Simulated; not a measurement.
Runs of the program on CsRe. The structure is cubic, space group F-43m (No. 216). The conventional cell has a = 6.845 Å, b = 6.845 Å, c = 6.845 Å, α = 90.00°, β = 90.00°, γ = 90.00°. Around Cs (site symmetry -43m) lie 4 Re at 2.96 Å. Around Re (site symmetry -43m) lie 4 Cs at 2.96 Å. The cell was built by a generator and needn't be a form met in nature.

| level | cutoff (eV) | gap on the mesh (eV) | pressure (GPa) |
| --- | --- | --- | --- |
| LDA | 420 | none | -4.6 |
| BLYP | 420 | none | (b) |
| RPBE | 420 | none | (a) |
| revPBE | 420 | none | -0.6 |
| r2SCAN | 500 | none | -2.1 |
| PBEsol | 420 | none | -3.7 |

Alike in all rows: task band structure; potentials or basis built-in PAW; no spin polarisation; cell as given; k mesh 7 × 7 × 7; smearing fermi-dirac 0.05 eV.

**Question.** Fill in the values left out.

**Answer.** (a) -0.2; (b) 1.5.

Caveats: spin-orbit coupling is left out, which moves the levels of the heavy elements; the PAW data sets come from PBE, with cores solved anew for the run's functional, which leaves a small shift of forces and pressure.

A k mesh can miss the band edges, and the runs leave out spin-orbit coupling on Cs, Re.

A gap of «none» marks a metal or a gap under the smearing width.

Runs at the PBE level aren't shown here.

Wall time of the runs with 2 atoms in the input: PBEsol band structure, 5.3 s; BLYP band structure, 5.3 s; RPBE band structure, 5.5 s; revPBE band structure, 7.5 s; LDA band structure, 7.6 s; r2SCAN band structure, 10 s. They ran on 2 threads of Arm Neoverse V2. The times give a sense of scale, and aren't a controlled comparison. The hosts were shared, and the program was a development build.
